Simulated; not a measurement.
**LuTe (rocksalt): zero-pressure volume and bulk modulus with LDA**

The task here is to estimate one member of a computed series from the others.

Program: an electronic-structure code. Level of theory: DFT LDA, scalar-relativistic, plane waves, PAW. These are calculated values, not measurements.

1 further run of the same task is left out (for a known fault of the program).

### The starting structure

The structure is cubic, space group Fm-3m (No. 225). The conventional cell has a = 5.961 Å, b = 5.961 Å, c = 5.961 Å, α = 90.00°, β = 90.00°, γ = 90.00°. Lu (site symmetry m-3m) is surrounded by 6 Te at 2.98 Å. Te (site symmetry m-3m) has 6 Lu at 2.98 Å as nearest neighbours.

Coordinates:

```
Lu Te
1.0
     0.00000    2.98050    2.98050
     2.98050    0.00000    2.98050
     2.98050    2.98050    0.00000
Lu Te
1 1
Direct
  0.50000 0.50000 0.50000
  0.00000 0.00000 0.00000
```

At PBE, an earlier run found 3.17 GPa for this cell of 26.477 Å³/atom (8×8×8 mesh), no gap. The cell is compressed at this level.

Set-up of the first run:

input.yaml reads:

```yaml
crystal:
  lattice:
    - [0.0, 2.9804994433, 2.9804994433]
    - [2.9804994433, 0.0, 2.9804994433]
    - [2.9804994433, 2.9804994433, 0.0]
  atoms:
    - { symbol: Lu, position: [0.5, 0.5, 0.5] }
    - { symbol: Te, position: [0.0, 0.0, 0.0] }
basis:
  ecutwfc: 420
  ecutrho_ratio: 4
kpoints:
  mp_grid: { grid: [8, 8, 8] }
hamiltonian:
  xc: lda
scf:
  occupations: { method: gaussian, width: 0.05 }
output:
  forces: true
  stress: true
  eigenvalues: true
```

Launch:

```sh
> dft run input.yaml --threads 4 --pin off --max-ram 6144MiB --backend cpu --events-out ev --progress --plain --runs-dir out
```

Steps of the session up to this table: At the given cell; Stepping to 26.032 Å³/atom; Stepping to 25.577 Å³/atom; Volume × 0.98 of the new zero; Volume × 1.02 of the new zero; Volume × 0.96 of the new zero; Volume × 1.04 of the new zero.

One table of the session follows, with a row left open; its other results are not shown here.

It belongs to the step «Energy and pressure against volume». 

| volume (Å³/atom) | energy (meV/atom) | pressure (GPa) |
| --- | --- | --- |
| 24.554 | 10.86 | 3.48 |
| 25.066 | ? | ? |
| 25.577 | 0.00 | 0.00 |
| 26.089 | 2.37 | -1.49 |
| 26.600 | 9.24 | -2.83 |

**Question.** Estimate the row for volume (Å³/atom) = 25.066.

Worked estimate for «energy (meV/atom)». A straight line through the neighbours (24.554, 10.86) and (25.577, 0.00) gives 10.86 + (0.00 − 10.86) × (25.066 − 24.554) / (25.577 − 24.554) = 5.42; a parabola fitted to 3 rows on both sides gives 2.83.

The run gave: energy (meV/atom): 2.65; pressure (GPa): 1.65. In «energy (meV/atom)» the line misses by +2.77 and the parabola by +0.18.

Wall-clock times with 2 atoms in the input, where recorded: PBE single point, 0.99 s; LDA single point (7 runs), 0.97 to 1.3 s each. They ran on 4 threads of Intel Xeon Platinum 8259CL (Skylake/Cascade Lake). This isn't a like-for-like benchmark. The hosts were shared, and the program was a development build.
